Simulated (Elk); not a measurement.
Run on Sn (diamond type): DFT, LDA (Perdew-Wang), all-electron APW+lo, core hole, Dirac cores, scalar-relativistic bands (Elk 11.2.3 with local patches). This run: hole of 1 electron in 3d3/2 of atom 1 (Sn).

The cell is a prototype at a set volume, not relaxed; it needn't be the stable phase.

Command: `OMP_NUM_THREADS=1 elk` It took 24 s on 1 thread of Arm Neoverse V1, with other jobs on the host, peak memory 0.06 GiB.

```
tasks
  0
  10

xctype
  3

rgkmax
  7.0

gmaxvr
  12.0

lmaxapw
  8

lmaxo
  6

lmaxi
  3

nrmtscf
  1.5

nempty
  10

epspot
  1e-06

epsengy
  1e-05

maxscl
  120

lradstp
  4

swidth
  0.003

sppath
  './'

avec
  0.00000000000 6.29068339192 6.29068339192
  6.29068339192 0.00000000000 6.29068339192
  6.29068339192 6.29068339192 0.00000000000

atoms
  2
  'Sn_h1.in'
  1
  0.875000000000 0.875000000000 0.875000000000   0.000 0.000 0.000
  'Sn.in'
  1
  0.125000000000 0.125000000000 0.125000000000   0.000 0.000 0.000

ngridk
  7 7 7

wplot
  150 100 1
  -0.45 0.75
```

Sn_h1.in (head):

```
 'Sn_h1'    : spsymb
  -50.0000    : spzn
  0.282843E-06    2.5800    49.2770    600    : rminsp, rmt, rmaxsp, nrmt
  17                                        : nstsp
   1   0   1   2.00000  T    : nsp, lsp, ksp, occsp, spcore
   2   0   1   2.00000  T
   2   1   1   2.00000  T
   2   1   2   4.00000  T
   3   0   1   2.00000  T
   3   1   1   2.00000  T
   3   1   2   4.00000  T
   3   2   2   3.00000  T
   3   2   3   6.00000  T
   4   0   1   2.00000  T
   4   1   1   2.00000  F
   4   1   2   4.00000  F
   4   2   2   4.00000  F
   4   2   3   6.00000  F
   5   0   1   2.00000  F
   5   1   1   1.00000  F
   5   1   2   2.00000  F
```

INFO.OUT (atomic units):

```
┌─────────────────────────┐
│ Elk code version 11.2.3 │
└─────────────────────────┘
All units are atomic (Hartree, Bohr, etc.)
┌─────────────────────────────────────────────────┐
│ Ground-state run starting from atomic densities │
└─────────────────────────────────────────────────┘
Lattice vectors :
   0.000000000       6.290683392       6.290683392
   6.290683392       0.000000000       6.290683392
   6.290683392       6.290683392       0.000000000
Reciprocal lattice vectors :
 -0.4994040326      0.4994040326      0.4994040326
  0.4994040326     -0.4994040326      0.4994040326
  0.4994040326      0.4994040326     -0.4994040326
Unit cell volume      :    497.8786223
Brillouin zone volume :   0.4982142279
Muffin-tin inner radius fraction :   0.1000000000E-01
Nuclei treated as point charges
Species : 1 (Sn_h1)
 parameters loaded from : Sn_h1.in
 name : tin
 nuclear charge    :   -50.00000000
 electronic charge :    50.00000000
 atomic mass :    216395.0922
 muffin-tin radius :    2.580000000
 number of radial points in muffin-tin :    897
 inner part over the whole radius :   0.9839056278E-02
 number on inner part of muffin-tin    :    645
 approximate nuclear radius :   0.8828114845E-04
 number of mesh points to nuclear radius :    336
 atomic positions (lattice), magnetic fields (Cartesian) :
  1 :   0.00000000  0.00000000  0.00000000    0.00000000  0.00000000  0.00000000
Species : 2 (Sn)
 parameters loaded from : Sn.in
 name : tin
 nuclear charge    :   -50.00000000
 electronic charge :    50.00000000
 atomic mass :    216395.0922
 muffin-tin radius :    2.580000000
 number of radial points in muffin-tin :    897
 inner part over the whole radius :   0.9839056278E-02
 number on inner part of muffin-tin    :    645
 approximate nuclear radius :   0.8828114845E-04
 number of mesh points to nuclear radius :    336
 atomic positions (lattice), magnetic fields (Cartesian) :
  1 :   0.25000000  0.25000000  0.25000000    0.00000000  0.00000000  0.00000000
Total number of atoms per unit cell :    2
Total muffin-tin volume :    143.8724777
 ratio of muffin-tin to unit cell volume :   0.2889709886
Spin treatment :
 spin-unpolarised
Number of Bravais lattice symmetries :   48
Number of crystal symmetries         :   24
Crystal has no inversion symmetry
Complex Hermitian eigensolver will be used
k-point grid :      7     7     7
k-point offset :    0.000000000       0.000000000       0.000000000
k-point set is reduced with full crystal symmetry group
Total number of k-points :       30
Muffin-tin radius times maximum |G+k| :    7.000000000
 using average radius
Maximum |G+k| for APW functions       :    2.713178295
Maximum (1/2)|G+k|²                   :    3.680668229
Maximum |G| for potential and density :    12.00000000
Constant for pseudocharge density :    8
 order of it for each species :   15  15
 order of it for pair densities of each species (exact exchange by exxq0 0: 15) :   10  10
Radial integration step length :    4
G-vector grid sizes :     35    35    35
Number of G-vectors :    14361
Maximum angular momentum used for
 APW functions            :    8
 outer part of muffin-tin :    6
 inner part of muffin-tin :    3
Total nuclear charge    :   -100.0000000
Total core charge       :    59.00000000
Total valence charge    :    41.00000000
Total excess charge     :    0.000000000
Total electronic charge :    100.0000000
Effective Wigner radius, rₛ :    1.059282075
Number of empty states         :     20
Total number of valence states :     41
Total number of core states    :     60
Third-order local-orbitals added for an l without core states : T
Total number of local-orbitals :     34
Exchange-correlation functional :      3     0     0
 Perdew-Wang/Ceperley-Alder, Phys. Rev. B 45, 13244 (1992)
 gradient requirement :    0
 local density approximation (LDA)
Smearing type :    3
 Fermi-Dirac
Smearing width :   0.3000000000E-02
Effective electronic temperature (K) :    947.3250744
Mixing type :    3
 Broyden mixing, J. Phys. A: Math. Gen. 17, L317 (1984)
Kohn-Sham potential initialised from atomic data
┌──────────────────────────────┐
│ Self-consistent loop started │
└──────────────────────────────┘
┌─────────────────┐
│ Loop number : 1 │
└─────────────────┘
Energies :
 Fermi                       :     0.72235828482394E-01
 sum of occupied eigenvalues :     -7496.7320436222
 electron kinetic            :      12975.166906832
 core electron kinetic       :      12475.427219602
 Coulomb                     :     -24986.890617266
 Coulomb potential           :     -20044.535679858
 nuclear-nuclear             :     -1070.3920604249
 electron-nuclear            :     -27807.540861049
 Hartree                     :      3891.0423042086
 Madelung                    :     -14964.622777337
 xc potential                :     -427.36327059560
 exchange                    :     -308.55315120170
 correlation                 :     -9.5441905883653
 electron entropic           :    -0.12068217040587E-02
 total energy                :     -12329.822259046
Density of states at Fermi energy :    42.61777452
 (states/Hartree/unit cell)
Estimated indirect band gap :   0.4227990771E-02
 from k-point 20 to k-point 15
Estimated direct band gap   :   0.1573975121E-01
 at k-point 19
Charges :
 core                        :    59.00000000
 valence                     :    41.00000000
 interstitial                :    3.870951593
 muffin-tins (core leakage)
  species : 1 (Sn_h1)
   atom 1                    :    48.02363674     (  0.4867640927E-04)
  species : 2 (Sn)
   atom 1                    :    48.10541166     (  0.7801566138E-04)
 total in muffin-tins        :    96.12904841
 total calculated charge     :    99.99976170
 total charge                :    100.0000000
 error                       :   0.2382986541E-03
┌─────────────────┐
│ Loop number : 2 │
└─────────────────┘
Energies :
 Fermi                       :     0.72994724947723E-01
 sum of occupied eigenvalues :     -7496.6803364777
 electron kinetic            :      12975.179580748
 core electron kinetic       :      12475.425777110
 Coulomb                     :     -24986.923039410
 Coulomb potential           :     -20044.540978222
 nuclear-nuclear             :     -1070.3920604249
 electron-nuclear            :     -27807.599724253
 Hartree                     :      3891.0687452683
 Madelung                    :     -14964.652550299
 xc potential                :     -427.31893900388
 exchange                    :     -308.55428512454
 correlation                 :     -9.5442028413920
 electron entropic           :    -0.12083230686581E-02
 total energy                :     -12329.843154951
Density of states at Fermi energy :    42.68621574
 (states/Hartree/unit cell)
Estimated indirect band gap :   0.4236878168E-02
 from k-point 20 to k-point 23
Estimated direct band gap   :   0.1571982817E-01
 at k-point 19
Charges :
 core                        :    59.00000000
 valence                     :    41.00000000
 interstitial                :    3.871563912
 muffin-tins (core leakage)
  species : 1 (Sn_h1)
   atom 1                    :    48.02232245     (  0.4866449327E-04)
  species : 2 (Sn)
   atom 1                    :    48.10611364     (  0.7798013624E-04)
 total in muffin-tins        :    96.12843609
 total calculated charge     :    99.99976179
 total charge                :    100.0000000
 error                       :   0.2382083272E-03
RMS change in Kohn-Sham potential (target) :   0.3252438333E-01 (  0.1000000000E-05)
Absolute change in total energy (target)   :   0.2089590527E-01 (  0.1000000000E-04)
[... loops left out ...]
┌──────────────────┐
│ Loop number : 16 │
└──────────────────┘
Energies :
 Fermi                       :     0.15714199183572
 sum of occupied eigenvalues :     -7489.5552126327
 electron kinetic            :      12977.401213724
 core electron kinetic       :      12476.304446327
 Coulomb                     :     -24988.717325691
 Coulomb potential           :     -20045.039656577
 nuclear-nuclear             :     -1070.3920604249
 electron-nuclear            :     -27810.649619036
 Hartree                     :      3892.3243537701
 Madelung                    :     -14966.197497402
 xc potential                :     -421.91676978004
 exchange                    :     -308.61251972584
 correlation                 :     -9.5445951033901
 electron entropic           :    -0.13104365086553E-02
 total energy                :     -12329.474537232
Density of states at Fermi energy :    47.30616931
 (states/Hartree/unit cell)
Estimated indirect band gap :   0.2190667437E-02
 from k-point 9 to k-point 23
Estimated direct band gap   :   0.1490949319E-01
 at k-point 19
Charges :
 core                        :    59.00000000
 valence                     :    41.00000000
 interstitial                :    3.923260605
 muffin-tins (core leakage)
  species : 1 (Sn_h1)
   atom 1                    :    47.95111159     (  0.4749940189E-04)
  species : 2 (Sn)
   atom 1                    :    48.12562780     (  0.7575572221E-04)
 total in muffin-tins        :    96.07673939
 total calculated charge     :    99.99976629
 total charge                :    100.0000000
 error                       :   0.2337107209E-03
RMS change in Kohn-Sham potential (target) :   0.6390196701E-08 (  0.1000000000E-05)
Absolute change in total energy (target)   :   0.4131132300E-05 (  0.1000000000E-04)
Convergence targets achieved
┌──────────────────┐
│ Loop number : 17 │
└──────────────────┘
Energies :
 Fermi                       :     0.15714199187500
 sum of occupied eigenvalues :     -7489.5552126766
 electron kinetic            :      12977.401213525
 core electron kinetic       :      12476.304446331
 Coulomb                     :     -24988.717325525
 Coulomb potential           :     -20045.039656404
 nuclear-nuclear             :     -1070.3920604249
 electron-nuclear            :     -27810.649618891
 Hartree                     :      3892.3243537908
 Madelung                    :     -14966.197497323
 xc potential                :     -421.91676979776
 exchange                    :     -308.61251972410
 correlation                 :     -9.5445951036644
 electron entropic           :    -0.13104364889233E-02
 total energy                :     -12329.474537264
Density of states at Fermi energy :    47.30616849
 (states/Hartree/unit cell)
Estimated indirect band gap :   0.2190668301E-02
 from k-point 25 to k-point 15
Estimated direct band gap   :   0.1490949322E-01
 at k-point 19
Charges :
 core                        :    59.00000000
 valence                     :    41.00000000
 interstitial                :    3.923260590
 muffin-tins (core leakage)
  species : 1 (Sn_h1)
   atom 1                    :    47.95111160     (  0.4749940281E-04)
  species : 2 (Sn)
   atom 1                    :    48.12562781     (  0.7575572162E-04)
 total in muffin-tins        :    96.07673941
 total calculated charge     :    99.99976629
 total charge                :    100.0000000
 error                       :   0.2337107247E-03
┌──────────────────────────────┐
│ Self-consistent loop stopped │
└──────────────────────────────┘
Wrote STATE.OUT
```

EVALCORE.OUT:

```
Species :    1 (Sn_h1), atom :    1
 n =  1, l =  0, k =  1 :   -1065.627373    
 n =  2, l =  0, k =  1 :   -162.0137799    
 n =  2, l =  1, k =  1 :   -151.5150899    
 n =  2, l =  1, k =  2 :   -143.0491158    
 n =  3, l =  0, k =  1 :   -31.82207917    
 n =  3, l =  1, k =  1 :   -27.57391754    
 n =  3, l =  1, k =  2 :   -25.99856936    
 n =  3, l =  2, k =  2 :   -18.51344062    
 n =  3, l =  2, k =  3 :   -18.18494768    
 n =  4, l =  0, k =  1 :   -4.999115257    
Species :    2 (Sn), atom :    1
 n =  1, l =  0, k =  1 :   -1064.015841    
 n =  2, l =  0, k =  1 :   -160.3599885    
 n =  2, l =  1, k =  1 :   -149.8538437    
 n =  2, l =  1, k =  2 :   -141.3896930    
 n =  3, l =  0, k =  1 :   -30.67881857    
 n =  3, l =  1, k =  1 :   -26.40439288    
 n =  3, l =  1, k =  2 :   -24.85898350    
 n =  3, l =  2, k =  2 :   -17.27502822    
 n =  3, l =  2, k =  3 :   -16.95562843    
 n =  4, l =  0, k =  1 :   -4.598098627
```

Next run (atom 1 (Sn) replaced by Sb), as changes to the input before:

```diff
# blocks are written on one line here
-  'Sn_h1.in'
+  'Sb.in'
```

Command: `OMP_NUM_THREADS=1 elk` It took 23 s on 1 thread of Arm Neoverse V1, with other jobs on the host, peak memory 0.06 GiB.

Last loop:

```
Loop number : 17
Energies :
 Fermi                       :     0.15362048732002
 sum of occupied eigenvalues :     -7659.4070908959
 electron kinetic            :      13331.713353789
 core electron kinetic       :      12945.110576641
 Coulomb                     :     -25658.460928161
 Coulomb potential           :     -20559.893806262
 nuclear-nuclear             :     -1091.9821100594
 electron-nuclear            :     -28592.226490932
 Hartree                     :      4025.7476728299
 Madelung                    :     -15378.514025030
 xc potential                :     -431.22663842316
 exchange                    :     -315.48692425174
 correlation                 :     -9.6785770678708
 electron entropic           :    -0.12781624779766E-02
 total energy                :     -12651.914353854
Density of states at Fermi energy :    46.03795166
 (states/Hartree/unit cell)
Estimated indirect band gap :   0.3834490773E-02
 from k-point 9 to k-point 23
Estimated direct band gap   :   0.1396591823E-01
 at k-point 19
Charges :
 core                        :    66.00000000
 valence                     :    35.00000000
 interstitial                :    3.881216315
 muffin-tins (core leakage)
  species : 1 (Sb)
   atom 1                    :    49.00265008     (  0.8953726726E-03)
  species : 2 (Sn)
   atom 1                    :    48.11613360     (  0.7569208219E-04)
 total in muffin-tins        :    97.11878368
 total calculated charge     :    100.9989208
 total charge                :    101.0000000
 error                       :   0.1079203703E-02
Wrote STATE.OUT
```

Spin–orbit coupling is left out of the bands (the Dirac cores keep it), which matters for the heavy atoms. Elk's basis wasn't converged run by run.
